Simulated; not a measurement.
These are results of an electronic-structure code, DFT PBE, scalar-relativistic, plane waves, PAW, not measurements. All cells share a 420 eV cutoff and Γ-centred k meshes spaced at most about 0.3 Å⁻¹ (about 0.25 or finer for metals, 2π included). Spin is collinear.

Each guess is relaxed in cell and atoms at zero pressure, on a coarse mesh first where it starts far from rest and then on a converged one. The steps can't lower the symmetry of the start, but it can rise. Energies are static (0 K, no zero-point motion).

Two unrelaxed guesses for TiAlC₄N₄:

Guess 1. (collinear spin from parallel moments)

```
CELL_PARAMETERS angstrom
7.17077 0.00000 0.00000
0.00000 7.17077 0.00000
0.00000 0.00000 3.32762
ATOMIC_POSITIONS crystal
Ti 0.00000 0.00000 0.00000
Al 0.50000 0.50000 0.00000
C 0.19111 0.80889 0.00000
C 0.80889 0.19111 0.00000
C 0.19111 0.19111 0.00000
C 0.80889 0.80889 0.00000
N 0.30648 0.69352 0.00000
N 0.69352 0.30648 0.00000
N 0.30648 0.30648 0.00000
N 0.69352 0.69352 0.00000
```

Guess 2. (collinear spin from parallel moments)

```
CELL_PARAMETERS angstrom
5.85491 0.00000 0.00000
0.00000 5.85491 0.00000
0.00000 0.00000 5.85491
ATOMIC_POSITIONS crystal
Ti 0.00000 0.00000 0.00000
Al 0.50000 0.50000 0.50000
C 0.19111 0.19111 0.19111
C 0.19111 0.80889 0.80889
C 0.80889 0.19111 0.80889
C 0.80889 0.80889 0.19111
N 0.30648 0.30648 0.30648
N 0.30648 0.69352 0.69352
N 0.69352 0.30648 0.69352
N 0.69352 0.69352 0.30648
```

Question: Which guess leads to the lower structure, and by how much?

Answer: Guess 2 ends lower, by 91 meV/atom. Guess 1: P4/mmm at 17.1 Å³/atom → P4/mmm at 18.1 Å³/atom; Guess 2: P-43m at 20.1 Å³/atom → P-43m at 21.0 Å³/atom. The shortest distance is 1.18 Å (C–N) in the end of guess 1 and 1.18 Å (C–N) in the end of guess 2. End of guess 1. Conventional cell: a = 7.380 Å, c = 3.325 Å. Around Al lie 4 N at 1.88 Å; Ti is surrounded by 4 C at 2.16 Å; C has 1 N at 1.18 Å and 1 Ti at 2.16 Å; around N lie 1 C at 1.18 Å and 1 Al at 1.88 Å. End of guess 2. Conventional cell: a = 5.944 Å. Al has 4 N at 1.84 Å; Ti has 4 C at 2.12 Å; C is surrounded by 1 N at 1.18 Å and 1 Ti at 2.12 Å; around N lie 1 C at 1.18 Å and 1 Al at 1.84 Å.

Ends held by symmetry can be saddle points. Even the lowest of the cells shown lies +0.13 eV/atom against the elements. In such compounds of Ti a zero gap at this level may well be an artefact, since no Hubbard U is applied. The magnetic state reached may not be the lowest. Some structure types and database cells were kept out of the candidates from the start, so a known form may be missing.
